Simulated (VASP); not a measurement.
**MgTe in VASP 6.6.1, single-point calculation**

INCAR

```
NSW = 0
ISMEAR = -1
AMIX = 0.05
LWAVE = .FALSE.
ISIF = 2
IBRION = -1
SIGMA = 0.1
NELM = 120
PREC = Accurate
LASPH = .FALSE.
LCHARG = .FALSE.
ENCUT = 520
NBANDS = 11
GGA = PS
EDIFF = 1E-7
LREAL = .FALSE.
```

KPOINTS

```
KPOINTS created by Atomic Simulation Environment
0
Gamma
8 8 8
0 0 0
```

POSCAR

```
Mg Te
 1.0000000000000000
    -0.0000000000000000    2.9754042771491207    2.9754042771491207
     2.9754042771491207   -0.0000000000000000    2.9754042771491207
     2.9754042771491207    2.9754042771491207    0.0000000000000000
 Mg  Te
   1   1
Cartesian
 -0.0000000000000000 -0.0000000000000000  0.0000000000000000
  2.9754042771491203  2.9754042771491203  2.9754042771491203
```

The recommended PBE PAW datasets give the neutral cell 8 valence electrons.

Command

```
mpirun -np 1 vasp_std
```

**Question.** How does this run end, and what does it give?

**Answer.** It converged. Results: gap between bands v and c on the k mesh 0.43 eV; least direct gap on the k mesh 2.10 eV; pressure -1.1 GPa. Band v is the last that the valence electrons fill when counted band by band, and c is the next.

OSZICAR

```
N       E                     dE             d eps       ncg     rms          rms(c)
DAV:   1     0.198560436459E+02    0.19856E+02   -0.31801E+03   654   0.572E+02
DAV:   2    -0.594730659755E+01   -0.25803E+02   -0.24627E+02   798   0.817E+01
DAV:   3    -0.710547233955E+01   -0.11582E+01   -0.11559E+01   807   0.191E+01
DAV:   4    -0.711665274231E+01   -0.11180E-01   -0.11180E-01   746   0.221E+00
DAV:   5    -0.711684717179E+01   -0.19443E-03   -0.19443E-03   749   0.275E-01    0.316E+00
DAV:   6    -0.707916794815E+01    0.37679E-01   -0.63817E-03   713   0.283E-01    0.302E+00
DAV:   7    -0.690133666080E+01    0.17783E+00   -0.75780E-01   674   0.299E+00    0.162E+00
DAV:   8    -0.689882737896E+01    0.25093E-02   -0.28173E-02   695   0.865E-01    0.128E+00
DAV:   9    -0.689756577003E+01    0.12616E-02   -0.39931E-03   686   0.329E-01    0.414E-01
DAV:  10    -0.689740424211E+01    0.16153E-03   -0.51598E-04   721   0.894E-02    0.315E-01
DAV:  11    -0.689743206523E+01   -0.27823E-04   -0.24265E-04   686   0.585E-02    0.459E-02
DAV:  12    -0.689742274175E+01    0.93235E-05   -0.50461E-05   659   0.289E-02    0.469E-02
DAV:  13    -0.689742294955E+01   -0.20780E-06   -0.12106E-06   752   0.651E-03    0.411E-02
DAV:  14    -0.689742152855E+01    0.14210E-05   -0.93028E-07   665   0.428E-03    0.982E-03
DAV:  15    -0.689742146850E+01    0.60043E-07   -0.95842E-08   367   0.138E-03
   1 F= -.68974215E+01 E0= -.68961981E+01  d E =-.244664E-02
```

On sound settings PBEsol gives a gap of 0.42 eV on its mesh and a pressure of -1.1 GPa for the intended cell.

Run time: the VASP run behind this (2 atoms in its input) took 14 s of wall time on one MPI rank of Intel Xeon Platinum 8488C. The host was shared with other jobs, which can slow a run.
